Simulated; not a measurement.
A trial form of BaH

Method: DFT PBE, scalar-relativistic, plane waves, PAW. Cutoff 420 eV, Gaussian smearing, Γ-centred meshes. In-plane cell and atoms relax first on a coarse mesh and then on a finer one. In metals the finer mesh still leaves noise of several meV/atom or more. The steps can't lower the symmetry of their start. No spin polarisation.

The cell of BaH is invented: species swapped into a sheet modelled on a layer of BeSi, with H on the Be sites and Ba on the Si sites. Lengths were set from tabulated atomic sizes, so they are only a guess.

Only a and b repeat, and vacuum parts the sheet from its images along c.

```
Ba H
1.0
     4.65212    0.00000    0.00000
    -2.32606    4.02885    0.00000
     0.00000    0.00000   14.00000
Ba H
1 1
Cartesian
  0.0000 0.0000 7.0000
  2.3261 1.3430 7.0000
```

Formation energies are uncorrected and refer to the elements' standard structures at the same level (H₂ as a molecule).

**Question.** Describe the relaxed structure.

**Answer.** The symmetry stays p-6m2 (No. 78). The area per atom shrinks by 9.0 %, from 9.4 to 8.5 Å². The shortest distance goes from 2.69 Å (Ba–H) to 2.56 Å (Ba–H). The program sets the height of the box itself, so the height of the cell differs between start and end. In-plane cell: a = 4.437 Å, b = 4.437 Å, γ = 120.0°, thickness 0.00 Å between the outermost nuclei. Ba at height 0.00 Å has 3 H at 2.56 Å; H at height 0.00 Å has 3 Ba at 2.56 Å.

```
Ba H
1.0
     4.43749    0.00000    0.00000
    -2.21875    3.84298    0.00000
     0.00000    0.00000   23.80000
Ba H
1 1
Direct
  0.00000 0.00000 0.29412
  0.66667 0.33333 0.29412
```

**Question.** How does it come out in energy, and is it a metal?

**Answer.** The energy over the elements is +0.14 eV/atom and the gap on the 12×12×1 mesh of the 2-atom cell is 0 eV (a metal).

A positive value: parting into the elements would lower its energy.

The last run used Gaussian smearing of 0.10 eV. The cell is a metal run without spin; a magnetic state may lie lower. With hydrogen, zero-point motion can shift formation energies by some tens of meV/atom. Symmetry constrained the relaxation, so the result can be a saddle point. In all, the 3 runs took 46 s on 1 thread of Intel(R) Xeon(R) Platinum 8488C (Sapphire Rapids), on a shared host.
